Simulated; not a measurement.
# SnS — 119Sn Mössbauer parameters

Cell: a structure deposited in the COD, its atoms then relaxed with PBE in this cell.

```cif
data_structure
_symmetry_space_group_name_H-M 'P 1'
_symmetry_Int_Tables_number 1
_cell_length_a 4.1012
_cell_length_b 4.1012
_cell_length_c 4.1012
_cell_angle_alpha 60.000
_cell_angle_beta 60.000
_cell_angle_gamma 60.000
_cell_volume 48.78
loop_
_atom_site_label
_atom_site_type_symbol
_atom_site_fract_x
_atom_site_fract_y
_atom_site_fract_z
_atom_site_occupancy
Sn1 Sn 0.50000 0.50000 0.50000 1
S2 S 0.00000 0.00000 0.00000 1
```

Atoms are numbered from 1 in the order listed; like atoms form one site, named after its first atom.

Method: Kohn–Sham DFT, r2SCAN, plane waves and PAW, scalar-relativistic, 500 eV cutoff, Γ-centred 13×13×13 k-points, Fermi–Dirac smearing 0.02 eV.

Isomer shifts (against SnO₂) follow from the electron density at the nucleus, δ = α(ρ − ρ₀), with α = 0.093 mm s⁻¹ a₀³ and ρ₀ = 183072.84 a₀⁻³ from a line fitted to 8 measured compounds at this level of theory (rms miss 0.14 mm/s). ΔE_Q = ½eQV_zz(1 + η²/3)^½ with Q = -0.132 b for the 23.9 keV state.

**Question.** Where do the absorption lines lie?

**Answer.** Sn (1 atom a cell): δ = 3.83, |ΔE_Q| = 0.00 mm/s, a single line at 3.83 mm/s.

Shifts outside the range of the fitted compounds (-0.5 to 3.2 mm/s for Sn) are extrapolations.

Hardware: 1 thread of Intel Xeon Platinum 8488C (Sapphire Rapids) (x86_64; 16 cores open to the job, memory cap 3.0 GiB, no GPU), a shared host with a load of 0.4 a core. Wall time 8.5 s, CPU time 8.4 s, peak memory 0.55 GiB.
